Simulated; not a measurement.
Level of theory: DFT PBE, scalar-relativistic, plane waves, PAW. All cells share a 420 eV cutoff and Γ-centred k meshes spaced about 0.3 Å⁻¹ or finer (0.25 for metals, 2π included). No spin polarisation.

These relaxed cells of SiSn2 all derive from the diamond lattice, more or less distorted, and differ in how Si and Sn are arranged on its sites.

Cell 1.

```
Si Sn
1.0
    -2.18313    6.63932    3.14220
     2.18313   -6.63932    3.14220
     2.18313    6.63932   -3.14220
Si Sn
2 4
Direct
  0.90445 0.15445 0.75000
  0.09555 0.84555 0.25000
  0.51154 0.10670 0.40484
  0.48846 0.89330 0.59516
  0.20187 0.10670 0.09516
  0.79813 0.89330 0.90484
```

Cell 2.

```
Si Sn
1.0
     4.42440    0.00000    0.00000
    -2.21220    3.83164    0.00000
     0.00000    0.00000   10.87613
Si Sn
2 4
Direct
  0.00000 0.00000 0.10875
  0.00000 0.00000 0.89125
  0.66667 0.33333 0.18504
  0.66667 0.33333 0.44866
  0.33333 0.66667 0.81496
  0.33333 0.66667 0.55134
```

Cell 3.

```
Si Sn
1.0
     4.41660    0.00000    0.00000
    -2.20830    3.82489    0.00000
     0.00000    0.00000   21.91682
Si Sn
4 8
Cartesian
  2.2083 1.2750 1.7931
  0.0000 0.0000 1.1851
  0.0000 0.0000 20.7317
  0.0000 2.5499 20.1237
  2.2083 1.2750 4.4224
  0.0000 2.5499 8.3983
  0.0000 2.5499 5.5529
  0.0000 0.0000 9.5330
  0.0000 0.0000 12.3838
  0.0000 2.5499 17.4944
  2.2083 1.2750 13.5185
  2.2083 1.2750 16.3639
```

Q: Rank the orderings by energy per atom.

A: Cell 2 (P-3m1) is lowest; cell 1 (Imma) lies 15 meV/atom higher and cell 3 (P-3m1) lies 77 meV/atom higher. Cell 2, 30.7 Å³/atom, no gap on its mesh: around Si lie 1 Si at 2.37 Å and 3 Sn at 2.69 Å; Sn on its first site is surrounded by 3 Si at 2.69 Å and 1 Sn at 2.87 Å; Sn on its second site has 4 Sn at 2.79–2.87 Å. Cell 1, 30.4 Å³/atom, no gap on its mesh: Si is surrounded by 2 Si at 2.49 Å and 2 Sn at 2.63 Å; around Sn lie 1 Si at 2.63 Å and 3 Sn at 2.83–2.86 Å. Cell 3, 30.9 Å³/atom, no gap on its mesh: Si on its first site has 3 Si at 2.62 Å and 1 Sn at 2.63 Å; Si on its second site is surrounded by 1 Si at 2.37 Å and 3 Si at 2.62 Å; around Sn on its first site lie 1 Si at 2.63 Å and 3 Sn at 2.79 Å; around Sn on its second site lie 4 Sn at 2.79–2.85 Å; 2 more sites not described.

The zero gap of Imma, P-3m1 at 30.7 Å³/atom, P-3m1 at 30.9 Å³/atom may come from the functional, which often closes small gaps, or the cell may be a true semimetal. With atoms moved at random, cell 2 and cell 3 came back. Cell 1 had no clear such test and can be a saddle point. Other orderings may lie lower. Some types were kept out of the candidates beforehand, so the set may lack a known form.

The energy order follows how well each arrangement accommodates the size mismatch between Si and Sn. In cell 2 the only Si–Si contact lies along the stacking axis and relaxes to 2.37 Å, close to the bond in elemental silicon, while the remaining Si neighbours are Sn. Cell 1 stretches its Si–Si bonds to 2.49 Å. In cell 3, silicon is gathered into adjacent layers that must share the wide in-plane lattice of the tin region, so most Si–Si bonds are drawn out to 2.62 Å and weakened. This coherency strain probably accounts for much of its 77 meV/atom penalty.

The fraction of Si–Sn bonds also falls in the same order, but that doesn't establish a chemical preference for mixing: the two elements differ little in electronegativity and are known to be nearly immiscible in the bulk. Separate, unstrained Si and Sn would escape the penalty that cell 3 pays. Without those elemental references, the ranking can't show that even cell 2 is stable against demixing.

Wall times, where recorded: PBE cell relaxation (3 runs, 6 to 12 atoms), 2.7 to 5.1 min each on one thread; PBE phonon run, 9.5 min on 3 threads. They ran on Intel Xeon Platinum 8488C (Sapphire Rapids). Launch command of the longest: `dft run input.yaml --threads 3 --pin off --max-ram 7680MiB --backend cpu --events-out ev --progress --plain --runs-dir out`. The times give a sense of scale, and aren't a controlled comparison. The hosts were shared, and the program was a development build.
